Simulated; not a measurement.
## Charge transition levels of Zn started on an In site in bixbyite In2O3 (first site at 0.534, 0.500, 0.250 in fractions of the cell)

Supercell of 80 atoms (a = 10.161 Å, b = 10.161 Å, c = 10.161 Å, α = 90.00°, β = 90.00°, γ = 90.00°), the single k point (¼, ¼, ¼) without its symmetry partners, the program with PAW and plane waves, without spin–orbit coupling. Each charge state was relaxed with PBEsol; other functionals are single points on PBEsol atoms unless said otherwise; where several starts ran, each row takes the lowest. The valence top and gap of the host come from its small cell on a dense mesh, with the band extrema sought between the mesh points, lined up by the mean potential. Energies hold the monopole and alignment terms (assumed dielectric constant 9) and put the Fermi level at the host's valence top.

PBEsol (host gap 1.04 eV):

```
charge  energy less that of q = 0 (eV)  moment (μB)  nearest atoms to the placed atom or the middle of the vacant sites (Å)
    0*                           0.000          1.0                          O 2.02, O 2.03, O 2.14, O 2.17, O 2.21, O 2.22
    −1                           0.409  0 (no spin)                          O 2.08, O 2.08, O 2.20, O 2.20, O 2.23, O 2.24
```

(1) Where do the PBEsol transition levels lie? A level (q/q′) is [E(q′) − E(q)]/(q − q′).

HSE06 (atoms relaxed with HSE06) (host gap 2.59 eV):

| charge | energy less that of q = 0 (eV) | moment (μB) | nearest atoms to the placed atom or the middle of the vacant sites (Å) |
| --- | --- | --- | --- |
| 0 | 0.000 | 1.0 | O 2.09, O 2.09, O 2.13, O 2.13, O 2.21, O 2.22 |
| −1 | 0.781 | 0 (no spin) | O 2.10, O 2.10, O 2.22, O 2.22, O 2.25, O 2.25 |

(2) Where do the HSE06 (atoms relaxed with HSE06) transition levels lie? A level (q/q′) is [E(q′) − E(q)]/(q − q′).

* the charge sits partly or wholly in a band of the host, so this cell can't place a level with this state, and a match or miss with it says little.

Semilocal functionals tend to spread a hole or an electron that a hybrid traps.

By PBEsol the host's top filled band at this k point lies 0.03 eV below the valence top and its lowest empty band 1.07 eV above the conduction edge. A charge in those bands shifts the levels by as much, and the point-charge term doesn't apply to it.

## Answers

(1) Among the charges computed, from the valence top: (0/−1) at 0.41 eV (with a starred state).

(2) Among the charges computed, from the valence top: (0/−1) at 0.78 eV.

Timing: 15 of the runs behind this needed 1.5 s to 2.6 min of wall time each (median 7.3 s), on 7 to 8 threads of Arm Neoverse V2, plus one NVIDIA GB200 or GB300 GPU for 14 of the runs. For example: PBEsol single point (5 runs), 1.5 to 18 s each on 7 to 8 threads, plus one NVIDIA GB300 GPU for 4 of the runs; PBEsol relaxation (80 atoms), 7.3 s on one NVIDIA GB200 GPU, with 8 threads; HSE06 single point (4 runs), 3.9 to 25 s each on one NVIDIA GB300 GPU, with 8 threads; HSE06 relaxation (4 runs, 80 atoms), 32 s to 2.6 min each on one NVIDIA GB200 or GB300 GPU, with 8 threads. This isn't a like-for-like benchmark. The machines were shared, and the program was a development build.
